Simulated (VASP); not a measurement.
Wanted: the native input for a VASP 6.6.1 run.

- Task: single point
- Functional: LDA
- Potentials or basis: VASP PAW LDA potentials, release 64 (Pd, Te)
- Cutoff: 520 eV
- k mesh: 5 × 5 × 5
- Occupations: gaussian, width 0.05 eV
- Spin: collinear spin, ferromagnetic start
- Starting moments: [0.5, 0.0] μB
- Hubbard terms: Pd d U = 6 eV
- Further INCAR settings: ALGO = Normal; EDIFF = 1e-06; NBANDS = 19

The structure of TePd lies in POSCAR:

```
TePd
1.0
    4.0347723400      0.0000000000      0.0000000000
   -2.0173861700      3.4942153400      0.0000000000
    0.0000000000      0.0000000000      3.9377379000
Pd Te
1 1
Direct
    0.0000000000      0.0000000000      0.0000000000
    0.6666666667      0.3333333333      0.5000000000
```

Measurements of this composition are mostly on another form, of space group No. 194.

The input as run:

INCAR

```
SYSTEM = TePd
PREC = Accurate
ENCUT = 520
EDIFF = 1E-6
ISMEAR = 0
SIGMA = 0.05
LREAL = .FALSE.
LASPH = .TRUE.
NELM = 80
ALGO = Normal
ISIF = 2
LWAVE = .FALSE.
LCHARG = .FALSE.
ISPIN = 2
MAGMOM = 0.5 0
LORBIT = 11
LMAXMIX = 4
LDAU = .TRUE.
LDAUTYPE = 2
LDAUL = 2 -1
LDAUU = 6 0
LDAUJ = 0 0
LDAUPRINT = 1
NBANDS = 19
```

KPOINTS

```
regular mesh
0
G
  5 5 5
  0 0 0
```

Potentials or basis: VASP PAW LDA potentials, release 64 (Pd, Te).

Command:

```sh
$ cat potpaw_LDA.64/Pd/POTCAR potpaw_LDA.64/Te/POTCAR > POTCAR
$ mpirun -np 1 vasp_std > vasp.out
```

It gave:

```yaml
Pressure: -17.2 GPa
Band_gap_on_the_k_mesh: none (metal or under the smearing width)
Net_moment: 0.00 μB per cell
Valence_electrons_inside_the_program's_atomic_spheres: Pd 9.67; Te 3.16
```

Caveat: the U is typed as a test and isn't derived for this compound.

Run time: 28 s on 1 thread of Intel(R) Xeon(R) Platinum 8375C CPU @ 2.90GHz (Ice Lake), with other jobs on the host, peak memory 0.17 GiB.
